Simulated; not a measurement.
## What DFT gives for Yb₂CdSb₂

```yaml
crystal:
  lattice:
    - [4.71722, 0.05368, -0.04521]
    - [2.25739, -8.89029, -0.05458]
    - [0.07027, -0.02635, -7.30120]
  atoms:
    - { symbol: Yb, position: [0.30275, 0.39903, 0.46505] }
    - { symbol: Yb, position: [0.68866, 0.60505, 0.96878] }
    - { symbol: Yb, position: [0.47869, 0.04333, 0.77717] }
    - { symbol: Sb, position: [0.52581, 0.95478, 0.27711] }
    - { symbol: Cd, position: [0.10250, 0.80170, 0.60238] }
    - { symbol: Cd, position: [0.89704, 0.19063, 0.10168] }
    - { symbol: Sb, position: [0.06420, 0.86750, 0.99366] }
    - { symbol: Sb, position: [0.93629, 0.13293, 0.50149] }
    - { symbol: Sb, position: [0.32055, 0.35409, 0.99311] }
    - { symbol: Yb, position: [0.67843, 0.63864, 0.49483] }
```

Level: PBE, no spin polarisation; 420 eV; 4×2×3 (shifted by 0.5, 0.5, 0 steps) mesh; fermi-dirac occupations (width 0.1 eV); the program, fixed geometry.

Task: Metal or insulator?

Result: It is a metal, with about 8 states/eV a cell as the mean within 0.25 eV of the Fermi level, mostly Yb d (37 %), Sb p (26 %) and Yb f (17 %).

Task: What do density and ELF say about some of the short contacts?

Result: Cd–Sb at 2.86 Å: least valence density 0.29 e/Å³ and ELF 0.34 there. Cd–Yb at 2.88 Å: least valence density 0.23 e/Å³ and ELF 0.16 there. Yb–Yb at 3.14 Å: least valence density 0.12 e/Å³ and ELF 0.09 there. Both are smooth PAW fields, read partly inside the augmentation spheres.

Task: Is it stable against the elements?

Result: -0.20 eV an atom against the elements' usual phases (free molecules for gases, crystals otherwise, with no correction for O₂ or N₂), so it is bound against them; other compounds may still compete. Relaxing would lower it.

Task: Is the cell too large or too small?

Result: The pressure is 0.6 GPa (compression positive), so with the atoms held at these fractions the cell would first expand; the forces are large, so a full relaxation may end otherwise. The principal stresses -0.5, 0.2, 2.2 GPa differ, so its shape would change too.

Origin: a cell with a point defect, so it need not be a known compound. Caveats: no spin polarisation, so a magnetic state may lie lower; the k mesh is coarse if the cell is a metal; f levels without a U or exact exchange are poorly placed.

Timing: the run behind this (10 atoms in its input) took 96 s of wall time on 2 threads (processor not recorded). Command: `dft run input.yaml --threads 2 --pin off --max-ram 2560MiB --backend cpu --events-out ev --progress --plain --runs-dir out`. The program was a development build.
